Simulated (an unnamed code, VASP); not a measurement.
One calculation of TaN, two programs

INCAR

```
ALGO = Fast
DIPOL = 0.5 0.5 0.360
EDIFF = 1E-6
ENCUT = 520
GGA = CA
IDIPOL = 3
ISIF = 2
ISMEAR = 1
LASPH = True
LCHARG = False
LDIPOL = True
LREAL = False
LWAVE = False
NBANDS = 42
NELM = 100
PREC = Accurate
SIGMA = 0.1
```

Contents of KPOINTS:

```
k-points
0
Gamma
  12 12 1
```

The input POSCAR:

```
TaN
1.0
    3.0742744531      0.0000000000      0.0000000000
    0.0000000000      3.0742744531      0.0000000000
    0.0000000000      0.0000000000     25.7091567909
Ta N
4 4
Direct
    0.0000000000      0.0000000000      0.2333798828
    0.5000000000      0.5000000000      0.3203958845
    1.0000000000      1.0000000000      0.3984899586
    0.5000000000      0.5000000000      0.4945945750
    0.5000000000      0.5000000000      0.2333798828
    0.0000000000      1.0000000000      0.3123655496
    0.5000000000      0.5000000000      0.4082674277
    0.0000000000      1.0000000000      0.4826456205
```

Input for the unnamed code:

```yaml
crystal:
  lattice:
    - [3.0742744531, 0.0, 0.0]
    - [0.0, 3.0742744531, 0.0]
    - [0.0, 0.0, 25.7091567909]
  atoms:
    - { symbol: Ta, position: [0.0, 0.0, 0.2333798828] }
    - { symbol: "N", position: [0.5, 0.5, 0.2333798828] }
    - { symbol: Ta, position: [0.5, 0.5, 0.3203958845] }
    - { symbol: "N", position: [0.0, 1.0, 0.3123655496] }
    - { symbol: Ta, position: [1.0, 1.0, 0.3984899586] }
    - { symbol: "N", position: [0.5, 0.5, 0.4082674277] }
    - { symbol: Ta, position: [0.5, 0.5, 0.494594575] }
    - { symbol: "N", position: [0.0, 1.0, 0.4826456205] }
basis:
  ecutwfc: 420
kpoints:
  mp_grid: { grid: [12, 12, 1] }
hamiltonian:
  xc: lda
  pseudopotentials: { kind: paw, paw: { folder: soft_1 } }
scf:
  occupations: { method: methfessel_paxton, width: 0.1 }
  n_extra_bands: 8
  max_iter: 160
output:
  forces: true
  eigenvalues: true
efield:
  axis: 3
  dipole_correction: true
```

Alike in both runs: task single point; functional LDA; k mesh 12 × 12 × 1; occupations methfessel-paxton of order 1, width 0.1 eV; no spin polarisation.

|  | VASP | unnamed code |
| --- | --- | --- |
| version | VASP 6.6.1 | unnamed code |
| potentials or method | VASP PAW LDA potentials, release 64 (Ta_pv, N) | scalar-relativistic, plane waves, PAW |
| plane-wave cutoff (eV) | 520 | 420 |
| valence electrons in the cell | 64 | 72 |

VASP gave:

* gap on the k mesh at the Fermi level (eV): none
* rms of the force components (eV/Å): 0.759

Question: Estimate the unnamed code's values.

Answer: gap on the k mesh at the Fermi level (eV): none; rms of the force components (eV/Å): 0.767.

A gap of «none» marks a metal or a gap that the smearing closes. The two sets of potentials don't hold the same shells in valence. The unnamed code warned: «pseudo_functional_mismatch».

The runs have no spin-orbit coupling, so splittings on Ta are missing.

How long it took:

- unnamed code: 9.1 s of wall time on 4 threads of an Intel Xeon Platinum 8259CL (Skylake/Cascade Lake), started by `dft run input.yaml --threads 4 --pin off --max-ram 10240MiB --backend cpu --events-out ev --progress --plain --runs-dir out`.

Each run was timed once on a shared host, so it is rough. A time includes anything else that the run computed. The unnamed code was a development build.
